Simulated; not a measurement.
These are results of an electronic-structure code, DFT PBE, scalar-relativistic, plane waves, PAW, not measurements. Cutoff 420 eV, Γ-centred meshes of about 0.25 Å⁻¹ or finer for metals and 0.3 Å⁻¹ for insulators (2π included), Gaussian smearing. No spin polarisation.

Structures of Cd₂S₅, relaxed with PBE:

A.

```
Cd S
1.0
     3.20382   -2.76875    0.00000
     3.20382    2.76875    0.00000
    -1.08457    0.00000   10.20053
Cd S
2 5
Direct
  0.44205 0.05110 0.85577
  0.94890 0.55795 0.14423
  0.11716 0.06418 0.27938
  0.89366 0.33721 0.44337
  0.66279 0.10634 0.55663
  0.93582 0.88284 0.72062
  0.43162 0.56838 0.00000
```

B.

```
Cd S
1.0
     4.29556    0.00000    0.00000
     0.06666    6.61316    0.00000
     1.26337    0.62770    8.48789
Cd S
2 5
Direct
  0.04141 0.11895 0.85446
  0.56324 0.61592 0.79859
  0.08034 0.79420 0.72672
  0.96263 0.38607 0.29472
  0.25161 0.29095 0.45666
  0.58651 0.52055 0.42805
  0.51427 0.27337 0.93981
```

With PBE the energies per atom relative to A are: B −16 meV.

Question: What do the differences become with r2SCAN (500 eV) at these PBE geometries?

Answer: The order changes from B < A to A < B.

| cell | group | coarse PBE screen (meV/atom, to 10) | PBE, fine mesh (meV/atom) | r2SCAN at the PBE cell (meV/atom) | r2SCAN pressure (GPa) | gap PBE (eV) | gap r2SCAN (eV) |
| --- | --- | --- | --- | --- | --- | --- | --- |
| A | C2 | 0 | 0 | 0 | -1.5 | 0.97 | 1.30 |
| B | P1 | -10 | -16 | 19 | -1.0 | 2.18 | 2.56 |

Energies count from A, gaps are read on the mesh, and pressure is positive in compression.

Weakly bound directions are ill-defined at this level, which has no dispersion term (P1), and this can change margins and order among such cells. Kohn–Sham gaps at this level usually fall short of measured ones. With atoms moved at random, A and B came back.

Wall-clock times, where recorded: r2SCAN single point (2 runs, 7 atoms), 70 to 72 s each on one thread; PBE cell relaxation (2 runs, 7 atoms), 2 to 9.5 min each on one thread; PBE phonon run, 14 min on 3 threads. They ran on Intel Xeon Platinum 8375C (Ice Lake). Launch command of the longest: `dft run input.yaml --threads 3 --pin off --max-ram 7680MiB --backend cpu --events-out ev --progress --plain --runs-dir out`. This isn't a like-for-like benchmark. The hosts were shared, and the program was a development build.
